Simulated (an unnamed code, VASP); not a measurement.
# Two plane-wave programs on Os

```xyz
2
Lattice="0.0000 3.0534 3.0534 3.0534 0.0000 3.0534 3.0534 3.0534 0.0000" Properties=species:S:1:pos:R:3 pbc="T T T"
Os    0.0000    0.0000    0.0000
Os    1.5267    1.5267    1.5267
```

Alike in both runs: task relaxation of cell and atoms; functional PBE; k mesh 10 × 10 × 10; occupations fermi-dirac, width 0.08 eV; no spin polarisation.

```csv
,VASP,unnamed code
version,VASP 6.6.1,unnamed code
potentials or method,"VASP PAW PBE potentials, release 64 (Os)","PAW with the unnamed code's default frozen-core files, scalar-relativistic"
plane-wave cutoff (eV),600,420
valence electrons in the cell,16,32
```

```csv
,VASP,unnamed code,unnamed code less VASP
relaxed volume (Å³/atom),21.34,21.44,+0.107
relaxed cell length with the largest relative difference (Å),3.922,3.929,+0.0066
energy change over the relaxation (meV/atom),-880,-853,+26.1
```

The two sets of potentials don't hold the same shells in valence.

Caveats: the volume moved by over 15 %. The runs have no spin-orbit coupling, so splittings on Os are missing.
